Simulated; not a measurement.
# Energy ranking of Be3ZnSe structures

The calculation used an electronic-structure code, DFT PBE, scalar-relativistic, plane waves, PAW. All cells share a 420 eV cutoff and Γ-centred k meshes spaced at most about 0.3 Å⁻¹ (about 0.25 or finer for metals, 2π included). No spin polarisation.

Energies over the elements count from the elements' standard structures at the same level, with no fitted energy shifts.

All energies are static (0 K, no zero-point motion). The comparison covers the computed candidates alone. The reference form of Se is held partly by dispersion forces, which this level lacks.

Invented guesses were relaxed alike, and ends that match in structure were merged. ΔE counts from the first row. Coordination counts Be or Zn atoms around Se (for each partner element, those within 1.25 times its shortest distance or 1.15 times the sum of covalent radii, where it is the nearest in units of that sum or under 1.3; a plus sign parts groups by distance over the sum of covalent radii; a slash parts the counts of unlike sites). The ends were matched against large subsets of the Crystallography Open Database and the Materials Project, so a missing match doesn't prove that a structure is unreported.

```csv
#,reached from,type and space group,atoms,Å³/atom,coordination,ΔE (meV/atom),gap on mesh (eV),in databases
1,a cell proposed by chemical analogy,P3m1 (No. 156),10,13.9,Se 4/5,0,0.00,no match
2,random cell,Pmmn (No. 59),10,14.1,Se 7,155,0.00,no match
3,"CaAl3Au type (Fmm2), changed on relaxing",I4mm (No. 107),5,13.5,Se 4+1,168,0.00,no match
```

The lowest: Space group P3m1 (No. 156), trigonal, a = 3.662 Å, c = 11.972 Å. Be on its first site has 4 Se at 2.22–2.34 Å; Be on its second site is surrounded by 3 Zn at 2.26 Å, 1 Se at 2.36 Å, 4 Be at 2.45–2.57 Å and 3 Be at 2.82 Å; around Be on its third site lie 6 Be at 2.19 Å, 1 Be at 2.45 Å and 6 Zn at 2.67–2.70 Å; Zn on its first site has 8 Be at 2.20–2.36 Å and 3 Be at 2.67 Å; Se on its first site is surrounded by 5 Be at 2.30–2.36 Å; 5 more sites not described. Its energy over the elements is −0.08 eV/atom. Whether it is stable depends on the other phases of the system, which aren't compared here. An observed structure of this formula, if there is one, may be missing.

```
Be Zn Se
1.0
     3.66218    0.00000    0.00000
    -1.83109    3.17154    0.00000
     0.00000    0.00000   11.97194
Be Zn Se
6 2 2
Direct
  0.66667 0.33333 0.08834
  0.66667 0.33333 0.48076
  0.66667 0.33333 0.68508
  0.00000 0.00000 0.35869
  0.00000 0.00000 0.73193
  0.33333 0.66667 0.63695
  0.00000 0.00000 0.54858
  0.33333 0.66667 0.82503
  0.66667 0.33333 0.28390
  0.33333 0.66667 0.03274
```

The second: Space group Pmmn (No. 59), orthorhombic, a = 3.797 Å, b = 5.762 Å, c = 6.446 Å. Be on a site of symmetry m has 6 Be at 2.13–2.29 Å, 1 Zn at 2.35 Å and 1 Se at 2.41 Å; Be on a site of symmetry mm2 is surrounded by 6 Be at 2.13–2.22 Å, 2 Zn at 2.73 Å and 1 Se at 2.89 Å; Zn has 2 Be at 2.35 Å, 2 Se at 2.48 Å, 2 Be at 2.73 Å and 2 Se at 2.91 Å; Se is surrounded by 2 Be at 2.41 Å, 2 Zn at 2.48 Å, 1 Be at 2.89 Å and 2 Zn at 2.91 Å. Counting Be or Zn atoms around Se, the first has Se 4/5 and the second has Se 7. Cells relaxed within their symmetry can be saddle points. Some candidate types were left out of the draw beforehand, so a known form may be missing.
